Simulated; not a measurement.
Structures of Na2B: which is lowest?

Plane-wave DFT with scalar-relativistic PAW potentials, cutoff 420 eV, Γ-centred meshes chosen by cell and gap, Gaussian smearing with energies taken to zero width. Every cell was relaxed (cell and atoms) in a run of its own, within the symmetry of its start. Functional: PBE.

Relaxed structures (starts from databases or built by putting these elements on another compound's sites):
A. R3m, 3 atoms in the computed cell, a = 3.449 Å, c = 21.050 Å; sites (symmetry × multiplicity) Na 3m × 3 + 3m × 3, B 3m × 3; start: built
B. P6/mmm, 3 atoms in the computed cell, a = 4.742 Å, c = 2.658 Å; sites (symmetry × multiplicity) Na -6m2 × 2, B 6/mmm × 1; start: built

Problem. Rank them by energy. Could pressure change the order?

Solution.
| structure | group | E − E(lowest) (meV/atom) | V (Å³/atom) | gap on mesh (eV) |
| --- | --- | --- | --- | --- |
| B | P6/mmm | 0.0 | 17.26 | 0.00 |
| A | R3m | 80 | 24.09 | 0.00 |

B is lowest, 80 meV/atom under A. The lowest is also the densest of these, so pressure wouldn't bring one of the others in at first order. Other structures may lie lower than all of these, and vibrations aren't counted.

Timing: of two timed runs behind this (PBE cell relaxation; inputs of 3 atoms), the shorter took 26 s of wall time and the longer 4.7 min, on one thread of Intel Xeon Platinum 8488C (Sapphire Rapids). The hosts were shared, so the times are rough. The program was a development build.
